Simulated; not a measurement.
# NaF (001) on W(100): work function and capacitance, part 2 of 6

Wanted: Δφ, ε and EOT of NaF (001) on W(100).

Plane-wave DFT, PBE-D3(BJ), built-in PAW.

So far, work function, upper face (eV): step 2 (the bare metal) 4.08.

**3. Film on the metal, relaxed, 7 atoms, units 1**

System of this step: 1 unit of NaF (001) on W(100). The cell holds 7 atoms: 5 W, 1 Na and 1 F. Cell: a = 3.274 Å, b = 3.274 Å, c = 26.443 Å, α = 90.0°, β = 90.0°, γ = 90.0°. Regions: metal, 5 atoms (5 W); film, 2 atoms (1 Na and 1 F). Vacuum lies along c.

The structure is relaxed first, because levels and dipoles at a surface follow the positions of the outer atoms.

input.yaml reads:

```yaml
crystal:
  lattice:
    - [3.2739044, 0.0, 0.0]
    - [0.0, 3.2739044, 0.0]
    - [0.0, 0.0, 26.4429729373]
  atoms:
    - { symbol: W, position: [0.0, 0.0, 0.3403550736] }
    - { symbol: W, position: [0.5, 0.5, 0.3984373565] }
    - { symbol: W, position: [0.0, 0.0, 0.4565196393] }
    - { symbol: W, position: [0.5, 0.5, 0.5146019222] }
    - { symbol: W, position: [0.0, 0.0, 0.5726842051] }
    - { symbol: Na, position: [0.5, 0.5, 0.6596449264] }
    - { symbol: F, position: [0.0, 0.0, 0.6596449264] }
kpoints:
  mp_grid: { grid: [10, 10, 1] }
hamiltonian:
  xc: pbe
  dispersion: d3bj
scf:
  occupations: { method: fermi_dirac, width: 0.1 }
  convergence: { dr2_threshold: 1.0e-09 }
efield:
  axis: 3
  dipole_correction: true
  ramp_position: 0.97
  ramp_width: 0.06
relax:
  f_tol: 0.005
  max_steps: 90
  constraints: [{ sites: [0, 1] }]
output:
  write_potential: true
  write_density: true
  volumetric_format: npy
```

Started as:

```console
> dft run input.yaml --threads 4 --pin off --max-ram 12288MiB --backend cpu --events-out ev --progress --plain --runs-dir out
```

Numbers of over 12 decimals in the logs are rounded to 6 here.

What it wrote:

```text
[...]
Crystal: 7 atoms, lattice volume = 283.428 Å³
Basis set: ecut = 420 eV, 5617 PW (Γ), exchange–correlation on 48×48×360 points (8 copies of the dense FFT grid, shifted against one another)
Bands: 52, of which v1, the nominal top of the filled ones, is band 43 counted from 1 (42 counted from 0)
Symmetry: 8 space group operations
[...]
k-points: 21 of 100
[...]
SCF iter   1: F=—  HF=-54218.814533 eV  |F-HF|=—  |Δ(HF+E_count)|=         —  Δρ=1.00e-2  dr2=5.28e0  ethr=1.77e-3  p=0.210 e·Å  D=1.34e-1 V/Å  ΔV_dip=-3.54 eV  dr2_dipole=1.96e0  V_vac-E_F(+/−)=0.94/4.48 eV  ⟨swp⟩=8.4  Hψ=4783  notcnv=0
[...]
SCF iter  12: F=-54218.689442 eV  HF=-54218.689442 eV  |F-HF|=7.64e-10  |Δ(HF+E_count)|=   3.22e-9  Δρ=3.65e-7  dr2=8.34e-10  ethr=1.16e-12  p=0.141 e·Å  D=9.01e-2 V/Å  ΔV_dip=-2.38 eV  dr2_dipole=1.52e-10  V_vac-E_F(+/−)=1.75/4.13 eV  ⟨swp⟩=10.5  Hψ=7232  notcnv=0
[...]
SCF 1 converged in 12 iterations: F = -54218.689442 eV  dr2 = 8.34e-10
[...]
relax step   1: F+E_penalty+E_count = -54218.68944157 eV  Δ(F+E_penalty+E_count) = +0.000e0 eV  max|allowed force component| = 2.082e0 eV/Å  Δτ_max = 0.0000 Å  (12 SCF iters, accepted)
[...]
SCF iter   1: F=—  HF=-54218.844425 eV  |F-HF|=—  |Δ(HF+E_count)|=         —  Δρ=1.30e-2  dr2=4.37e0  ethr=3.10e-3  p=0.141 e·Å  D=9.01e-2 V/Å  ΔV_dip=-2.38 eV  dr2_dipole=1.25e0  V_vac-E_F(+/−)=1.78/4.17 eV  ⟨swp⟩=5.7  Hψ=3025  notcnv=0
[...]
SCF iter  11: F=-54218.738254 eV  HF=-54218.738254 eV  |F-HF|=1.24e-10  |Δ(HF+E_count)|=  3.93e-10  Δρ=1.75e-7  dr2=2.57e-10  ethr=1.16e-12  p=0.144 e·Å  D=9.19e-2 V/Å  ΔV_dip=-2.43 eV  dr2_dipole=5.36e-11  V_vac-E_F(+/−)=1.72/4.15 eV  ⟨swp⟩=9.6  Hψ=6594  notcnv=0
[...]
SCF 2 converged in 11 iterations: F = -54218.738254 eV  dr2 = 2.57e-10
relax step   2: F+E_penalty+E_count = -54218.73825416 eV  Δ(F+E_penalty+E_count) = -4.881e-2 eV  max|allowed force component| = 1.963e0 eV/Å  Δτ_max = 0.1949 Å  (11 SCF iters, accepted)
[...]
SCF iter  13: F=-54218.897188 eV  HF=-54218.897188 eV  |F-HF|=9.46e-11  |Δ(HF+E_count)|=  5.09e-10  Δρ=1.49e-7  dr2=1.67e-10  ethr=1.16e-12  p=0.148 e·Å  D=9.43e-2 V/Å  ΔV_dip=-2.49 eV  dr2_dipole=3.76e-12  V_vac-E_F(+/−)=1.65/4.15 eV  ⟨swp⟩=9.3  Hψ=6550  notcnv=0
[...]
SCF 3 converged in 13 iterations: F = -54218.897188 eV  dr2 = 1.67e-10
relax step   3: F+E_penalty+E_count = -54218.89718799 eV  Δ(F+E_penalty+E_count) = -1.589e-1 eV  max|allowed force component| = 2.286e-1 eV/Å  Δτ_max = 0.1950 Å  (13 SCF iters, accepted)
[...]
relax step   4: F+E_penalty+E_count = -54218.90362789 eV  Δ(F+E_penalty+E_count) = -6.440e-3 eV  max|allowed force component| = 8.803e-2 eV/Å  Δτ_max = 0.0598 Å  (11 SCF iters, accepted)
[...]
relax step   5: F+E_penalty+E_count = -54218.90410812 eV  Δ(F+E_penalty+E_count) = -4.802e-4 eV  max|allowed force component| = 1.258e-2 eV/Å  Δτ_max = 0.0115 Å  (9 SCF iters, accepted)
SCF iter   1: F=—  HF=-54218.904181 eV  |F-HF|=—  |Δ(HF+E_count)|=         —  Δρ=9.56e-5  dr2=3.08e-4  ethr=9.95e-7  p=0.151 e·Å  D=9.66e-2 V/Å  ΔV_dip=-2.55 eV  dr2_dipole=1.59e-4  V_vac-E_F(+/−)=1.60/4.15 eV  ⟨swp⟩=2.0  Hψ=1847  notcnv=0
[...]
SCF iter   7: F=-54218.904138 eV  HF=-54218.904138 eV  |F-HF|=5.68e-10  |Δ(HF+E_count)|=   3.90e-9  Δρ=4.31e-7  dr2=6.19e-10  ethr=1.16e-12  p=0.152 e·Å  D=9.68e-2 V/Å  ΔV_dip=-2.56 eV  dr2_dipole=2.05e-10  V_vac-E_F(+/−)=1.59/4.15 eV  ⟨swp⟩=8.5  Hψ=7699  notcnv=0
[...]
SCF 6 converged in 7 iterations: F = -54218.904138 eV  dr2 = 6.19e-10
relax step   6: F+E_penalty+E_count = -54218.90413815 eV  Δ(F+E_penalty+E_count) = -3.002e-5 eV  max|allowed force component| = 1.788e-3 eV/Å  Δτ_max = 0.0036 Å  (7 SCF iters, accepted)
NSCF: frozen V_eff on 21 k-points
[...]
SCF converged after 7 iterations
Free energy (F): -54218.904138 eV
[...]
Internal energy: -54218.690183 eV  (E = F + TS)
E sigma→0 (E₀):  -54218.797160 eV
Entropy (-TS):   -0.213955 eV (-30.565 meV/atom)
Fermi energy:    5.117440 eV
Dipole field:    D = 0.096838 V/Å  (p = 0.151680 e·Å, saw-weighted, corrected)
Work function:   Φ+ = 1.5881 eV   Φ− = 4.1488 eV
[...]
--- Forces (eV/Å), atoms counted from 1 ---
  atom   1  W     -0.00000000     0.00000000     1.83391625
  atom   2  W     -0.00000000     0.00000000    -1.83568458
  atom   3  W     -0.00000000     0.00000000     0.00073829
  atom   4  W      0.00000000     0.00000000     0.00178834
  atom   5  W      0.00000000     0.00000000    -0.00078612
  atom   6  Na     0.00000000     0.00000000     0.00046551
  atom   7  F      0.00000000     0.00000000    -0.00045500
  max |Σ_I F_I| component: 1.73e-5 eV/Å
--- Band table (eV; the first three rows and the last of 21) ---
  k-point 0: bands = [... 39 lower, 4.4519, 4.4519, 4.7245, 4.8918, 5.0412, 5.0412, 5.1624, 5.4711, ... 5 higher]
  k-point 1: bands = [... 39 lower, 4.3432, 4.5625, 4.8028, 4.8459, 5.1150, 5.3615, 5.4623, 5.8630, ... 5 higher]
  k-point 2: bands = [... 39 lower, 3.9041, 4.3121, 4.5572, 4.8878, 5.4980, 5.7181, 5.8361, 6.0068, ... 5 higher]
  k-point 20: bands = [... 39 lower, 3.9043, 3.9043, 6.3527, 6.3527, 6.4808, 6.9728, 6.9885, 7.0339, ... 5 higher]
--- Relaxed structure (6 steps of the walk, 6 accepted, 0 SCFs on fresh bases) ---
  F+E_penalty+E_count = -54218.90413815 eV   max|allowed force component| = 1.788e-3 eV/Å
  atoms:
    - { symbol: W, position: [0.0, 0.0, 0.340355] }
    - { symbol: W, position: [0.5, 0.5, 0.398437] }
    - { symbol: W, position: [0, 0.0, 0.455315] }
    - { symbol: W, position: [0.5, 0.5, 0.516578] }
    - { symbol: W, position: [0, 0.0, 0.567164] }
    - { symbol: Na, position: [0.5, 0.5, 0.651704] }
    - { symbol: F, position: [0, 0.0, 0.654641] }
```

Wall time 49 s (4 threads of Arm Neoverse V1, shared host); peak memory 0.72 GiB.

Relaxation path:

```csv
step,energy less that of the first step (eV),largest force component (eV/Å)
1,0.0000,2.0818
2,-0.0488,1.9627
3,-0.2077,0.2286
4,-0.2142,0.0880
5,-0.2147,0.0126
6,-0.2147,0.0018
```

The run keeps the 8 symmetry operations that it works with, so distortions that break them were not tested.

The atoms that moved most (Å):

```csv
atom,dx,dy,dz,length
Na6,0.000,0.000,-0.210,0.210
W5,0.000,0.000,-0.146,0.146
F7,0.000,0.000,-0.132,0.132
W4,0.000,0.000,0.052,0.052
W3,0.000,0.000,-0.032,0.032
```

Numbers from this step:

| Property | Result |
| --- | --- |
| energy at zero smearing | -54218.7972 eV |
| work function, upper face | 1.588 eV |
| work function, lower face | 4.149 eV |
| dipole along the normal | 0.1517 e·Å |
| step between the vacuum levels | -2.561 eV |

Running mean over 1.536 and then 2.315 Å of the planar mean; the ramp of the sawtooth is left out. Electron's electrostatic potential energy less the Fermi level against z:

```
z (Å)  electron's electrostatic potential energy less the Fermi level (eV)
  3.5                                                                 4.15
  4.0                                                                 4.15
  4.5                                                                 4.14
  5.0                                                                 4.13
  5.5                                                                 4.08
  6.0                                                                 3.94
  6.5                                                                 3.51
  7.0                                                                 2.34
  7.5                                                                0.111
  8.0                                                                -2.90
  8.5                                                                -6.04
  9.0                                                                -8.82
  9.5                                                                -10.7
 10.0                                                                -11.6
 10.5                                                                -12.0
 11.0                                                                -12.1
 11.5                                                                -12.0
 12.0                                                                -11.8
 12.5                                                                -11.7
 13.0                                                                -11.9
 13.5                                                                -12.3
 14.0                                                                -12.4
 14.5                                                                -11.9
 15.0                                                                -10.2
 15.5                                                                -8.18
 16.0                                                                -6.68
 16.5                                                                -5.77
 17.0                                                                -5.13
 17.5                                                                -4.39
 18.0                                                                -3.12
 18.5                                                                -1.37
 19.0                                                                0.284
 19.5                                                                 1.19
 20.0                                                                 1.44
 20.5                                                                 1.51
 21.0                                                                 1.54
 21.5                                                                 1.56
 22.0                                                                 1.57
 22.5                                                                 1.58
 23.0                                                                 1.58
```

The relaxation took 6 steps and lowered the energy by 0.21 eV; the largest force on the free atoms ends at 0.0018 eV/Å.

The work function is now 1.59 eV, -2.49 eV from the bare metal.

**4. Atoms held, 7 atoms, units 1, field 0.1 V/Å**

A sawtooth potential applies the field, turning back in the middle of the vacuum. With the dipole correction the typed value is the field outside the slab. The induced dipole is small, so the SCF threshold is tight.

input.yaml reads:

```yaml
crystal:
  lattice:
    - [3.2739044, 0.0, 0.0]
    - [0.0, 3.2739044, 0.0]
    - [0.0, 0.0, 26.4429729373]
  atoms:
    - { symbol: W, position: [0.0, 0.0, 0.3403550736] }
    - { symbol: W, position: [0.5, 0.5, 0.3984373565] }
    - { symbol: W, position: [0.0, 0.0, 0.4553153252] }
    - { symbol: W, position: [0.5, 0.5, 0.5165778652] }
    - { symbol: W, position: [0.0, 0.0, 0.5671640561] }
    - { symbol: Na, position: [0.5, 0.5, 0.6517044816] }
    - { symbol: F, position: [0.0, 0.0, 0.6546413415] }
kpoints:
  mp_grid: { grid: [10, 10, 1] }
hamiltonian:
  xc: pbe
  dispersion: d3bj
scf:
  occupations: { method: fermi_dirac, width: 0.1 }
  convergence: { dr2_threshold: 1.0e-10 }
efield:
  axis: 3
  dipole_correction: true
  ramp_position: 0.97
  ramp_width: 0.06
  amplitude: 0.1
output:
  write_potential: true
  write_density: true
  volumetric_format: npy
```

What it wrote:

```text
[...]
Crystal: 7 atoms, lattice volume = 283.428 Å³
Basis set: ecut = 420 eV, 5617 PW (Γ)
Bands: 52, of which v1, the nominal top of the filled ones, is band 43 counted from 1 (42 counted from 0)
Symmetry: 8 space group operations
[...]
k-points: 21 of 100
[...]
SCF iter   1: F=—  HF=-54222.867552 eV  |F-HF|=—  |Δ(HF+E_count)|=         —  Δρ=5.21e-2  dr2=4.98e1  ethr=3.10e-3  p=0.067 e·Å  D=4.28e-2 V/Å  ΔV_dip=-1.13 eV  dr2_dipole=1.00e1  V_vac-E_F(+/−)=7.45/6.16 eV  ⟨swp⟩=8.9  Hψ=5092  notcnv=0
[...]
SCF iter  18: F=-54218.923310 eV  HF=-54218.923310 eV  |F-HF|=1.46e-11  |Δ(HF+E_count)|=  1.46e-10  Δρ=2.89e-8  dr2=1.40e-11  ethr=1.00e-12  p=0.229 e·Å  D=1.46e-1 V/Å  ΔV_dip=-3.86 eV  dr2_dipole=4.27e-12  V_vac-E_F(+/−)=2.10/3.54 eV  ⟨swp⟩=11.6  Hψ=3438  notcnv=0
[...]
SCF 1 converged in 18 iterations: F = -54218.923310 eV  dr2 = 1.40e-11
[...]
SCF converged after 18 iterations
Free energy (F): -54218.923310 eV
[...]
Internal energy: -54218.710571 eV  (E = F + TS)
E sigma→0 (E₀):  -54218.816941 eV
Entropy (-TS):   -0.212739 eV (-30.391 meV/atom)
Fermi energy:    5.124385 eV
Dipole field:    D = 0.145977 V/Å  (p = 0.228646 e·Å, saw-weighted, corrected)
Work function:   not extracted (applied field tilts the vacuum); planar V_es + V_field profile in the machine report
[...]
--- Band table (eV; the first three rows and the last of 21) ---
  k-point 0: bands = [... 39 lower, 4.4592, 4.4592, 4.7317, 4.8781, 5.0483, 5.0483, 5.2200, 5.4784, ... 5 higher]
  k-point 1: bands = [... 39 lower, 4.3505, 4.5657, 4.8100, 4.8481, 5.1231, 5.4053, 5.4696, 5.8717, ... 5 higher]
  k-point 2: bands = [... 39 lower, 3.9114, 4.3159, 4.5644, 4.8943, 5.5002, 5.7254, 5.8865, 6.0140, ... 5 higher]
  k-point 20: bands = [... 39 lower, 3.9112, 3.9112, 6.3584, 6.3584, 6.4870, 6.9800, 6.9944, 7.0395, ... 5 higher]
```

It took 17 s on 4 threads; peak memory 0.76 GiB.

Numbers from this step:

- energy at zero smearing: -54218.8169 eV
- dipole along the normal: 0.2286 e·Å

The dipole is 0.229 e·Å.

**5. Atoms held, 7 atoms, units 1, field -0.1 V/Å**

Edit input.yaml of step 4 so:

```diff
@@ -26,3 +26,3 @@
   ramp_width: 0.06
-  amplitude: 0.1
+  amplitude: -0.1
 output:
```

What it wrote:

```text
[...]
Crystal: 7 atoms, lattice volume = 283.428 Å³
Basis set: ecut = 420 eV, 5617 PW (Γ)
Bands: 52, of which v1, the nominal top of the filled ones, is band 43 counted from 1 (42 counted from 0)
Symmetry: 8 space group operations
[...]
k-points: 21 of 100
[...]
SCF iter   1: F=—  HF=-54222.890269 eV  |F-HF|=—  |Δ(HF+E_count)|=         —  Δρ=5.21e-2  dr2=4.99e1  ethr=3.10e-3  p=-0.067 e·Å  D=-4.28e-2 V/Å  ΔV_dip=1.13 eV  dr2_dipole=9.79e0  V_vac-E_F(+/−)=6.15/7.45 eV  ⟨swp⟩=9.0  Hψ=5067  notcnv=0
[...]
SCF iter  20: F=-54218.893290 eV  HF=-54218.893290 eV  |F-HF|=2.91e-11  |Δ(HF+E_count)|=  1.46e-11  Δρ=1.20e-7  dr2=7.19e-11  ethr=1.00e-12  p=0.068 e·Å  D=4.35e-2 V/Å  ΔV_dip=-1.15 eV  dr2_dipole=2.31e-11  V_vac-E_F(+/−)=1.12/4.71 eV  ⟨swp⟩=10.8  Hψ=4982  notcnv=0
WARN: efield: at this solve's end the planar-averaged density reaches 1.15e-5 e/Å³ inside the ramp window [0.9322, 0.0678] (bound 1e-5 e/Å³); the window's nearer edge stands 7.21 Å from this solve's nearest atom along the axis. Its free energy, forces, stress, dipole, levels and responses can be off, and this figure does not tell by how much. A short vacuum, a low `basis.ecutwfc` or `basis.ecutrho_ratio` and negative occupations (`scf.occupations.method`) can put density there. See the manual's quickstart, § The vacuum guard
[...]
SCF 1 converged in 20 iterations: F = -54218.893290 eV  dr2 = 7.19e-11
[...]
SCF converged after 20 iterations
Free energy (F): -54218.893290 eV
[...]
Internal energy: -54218.678101 eV  (E = F + TS)
E sigma→0 (E₀):  -54218.785695 eV
Entropy (-TS):   -0.215188 eV (-30.741 meV/atom)
Fermi energy:    5.080914 eV
Dipole field:    D = 0.043523 V/Å  (p = 0.068171 e·Å, saw-weighted, corrected)
Work function:   not extracted (applied field tilts the vacuum); planar V_es + V_field profile in the machine report
[...]
Vacuum region:   at the solve's end the planar-averaged density reaches 1.15e-5 e/Å³ inside the ramp window [0.9322, 0.0678] (bound 1e-5 e/Å³)
[...]
--- Band table (eV; the first three rows and the last of 21) ---
  k-point 0: bands = [... 39 lower, 4.4149, 4.4149, 4.6875, 4.8755, 5.0045, 5.0045, 5.0798, 5.4341, ... 5 higher]
  k-point 1: bands = [... 39 lower, 4.3062, 4.5293, 4.7661, 4.8141, 5.0764, 5.2912, 5.4254, 5.8193, ... 5 higher]
  k-point 2: bands = [... 39 lower, 3.8672, 4.2789, 4.5204, 4.8524, 5.4659, 5.6811, 5.7520, 5.9699, ... 5 higher]
  k-point 20: bands = [... 39 lower, 3.8679, 3.8679, 6.3182, 6.3182, 6.4451, 6.9360, 6.9534, 6.9990, ... 5 higher]
```

Run time: 20 s. Hardware: 4 threads; peak memory 0.76 GiB.

This step gave:

* energy at zero smearing: -54218.7857 eV
* dipole along the normal: 0.06817 e·Å

The dipole is 0.0682 e·Å.

[end of part 2 of 6]

[Logs are printed without paths, hosts, clocks, repeated set-up lines and the standing remarks that a program may print on its own settings, such as how far it seeks lower states.]

[Hosts, paths, dates, database ids (printed as entryN), source tags and the programs' standing remarks are cut or masked in the printed files.]

[Maps of the electrostatic potential energy from the program leave out the sawtooth potential of an applied field or a dipole correction, so their vacuum need not be flat; planar profiles and work functions include it.]
